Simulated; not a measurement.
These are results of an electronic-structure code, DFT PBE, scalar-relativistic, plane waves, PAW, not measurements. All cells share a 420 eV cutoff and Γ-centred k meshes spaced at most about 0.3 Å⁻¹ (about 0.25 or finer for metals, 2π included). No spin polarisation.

All energies are static (0 K, no zero-point motion).

Two relaxed structures of ScB₂Sb₃:

1.

```
Sc B Sb
1.0
     6.42456    0.00000    0.00000
    -3.21228    5.56384    0.00000
     0.00000    0.00000    3.35575
Sc B Sb
1 2 3
Direct
  0.00000 0.00000 0.00000
  0.33333 0.66667 0.00000
  0.66667 0.33333 0.00000
  0.50000 0.00000 0.50000
  0.50000 0.50000 0.50000
  0.00000 0.50000 0.50000
```

2.

```
Sc B Sb
1.0
     3.37264   -4.98379    0.00000
     3.37264    4.98379    0.00000
     0.00000    0.00000    3.47028
Sc B Sb
1 2 3
Direct
  0.50000 0.50000 0.00000
  0.25344 0.74655 0.00000
  0.74655 0.25344 0.00000
  0.00000 0.00000 0.00000
  0.50000 0.00000 0.50000
  0.00000 0.50000 0.50000
```

Question: Which form is favoured at zero pressure, and by what margin per atom?

Answer: Cell 2 is lower, by 224 meV/atom. Cell 1 has space group P6/mmm (No. 191), 20.0 Å³/atom and no gap on its mesh; cell 2 has space group Cmmm (No. 65), 19.4 Å³/atom and no gap. The shortest distance is 2.50 Å (B–Sb) in cell 1 and 2.42 Å (B–Sb) in cell 2. Even the lower one lies +0.55 eV/atom against the reference forms of the elements (uncorrected), so neither is stable at this level. In cell 1, around Sc lie 2 Sc at 3.36 Å, 12 Sb at 3.62 Å and 6 B at 3.71 Å; B is surrounded by 6 Sb at 2.50 Å, 2 B at 3.36 Å, 3 Sc at 3.71 Å and 3 B at 3.71 Å; Sb has 4 B at 2.50 Å, 6 Sb at 3.21–3.36 Å and 4 Sc at 3.62 Å. In cell 2, around Sc lie 2 B at 2.46 Å, 10 Sb at 3.37–3.47 Å and 2 Sc at 3.47 Å; B is surrounded by 5 Sb at 2.42–2.53 Å and 1 Sc at 2.46 Å; around Sb on a site of symmetry mmm lie 2 B at 2.53 Å and 2 Sc at 3.37 Å; 1 more site not described. Both come from invented guesses. Shaken at random and relaxed again, cell 2 falls into a cell with space group Pm (No. 6), 158 meV/atom lower and the lowest form computed, so it is a saddle point or a shallow minimum.

Spin–orbit coupling, which can matter for Sb, is left out. Cells without such a test can be saddle points. Some candidate types were left out of the draw beforehand, so a known form may be missing.
